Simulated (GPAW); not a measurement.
**NdN in GPAW: the effect of functional**

The system is NdN.

```
Nd N
1.0
     0.00000    2.56600    2.56600
     2.56600    0.00000    2.56600
     2.56600    2.56600    0.00000
Nd N
1 1
Cartesian
  2.5660 2.5660 2.5660
  0.0000 0.0000 0.0000
```

The cell comes from a database or a generator and needn't be the stable form of this composition.

Alike in all runs:

```yaml
Program: GPAW 26.7.0
Task: band structure
Cutoff: 800 eV
Basis: pw
k_mesh: 7 × 7 × 7
Occupations: fermi-dirac, width 0.05 eV
Spin: collinear spin, ferromagnetic start
Starting_moments: "[3.0, 0.0] μB"
```

```csv
functional,potentials or basis,pressure (GPa),moment (μB)
LDA,the program's PAW data sets (release 1.2.1) made for this functional,?,?
PBE,GPAW PAW data sets (gpaw-data 1.2.1),-6.1,3.00
r2SCAN,GPAW PAW data sets (gpaw-data 1.2.1),-5.8,3.00
```

Question: What does the run with functional LDA give?

Answer: Pressure -14.3 GPa; moment 2.99 μB.

Caveats: one-centre terms of the f shell are cut off; the magnetic or orbital state may not be the lowest; the PAW data sets were made with another functional, which shifts forces and pressure a little (some runs).

Wall-clock times with 2 atoms in the input: LDA band structure, 90 s; PBE band structure, 94 s; r2SCAN band structure, 4.4 min. They ran on one thread of Arm Neoverse V2. The times give a sense of scale, and aren't a controlled comparison. The hosts were shared with other jobs.
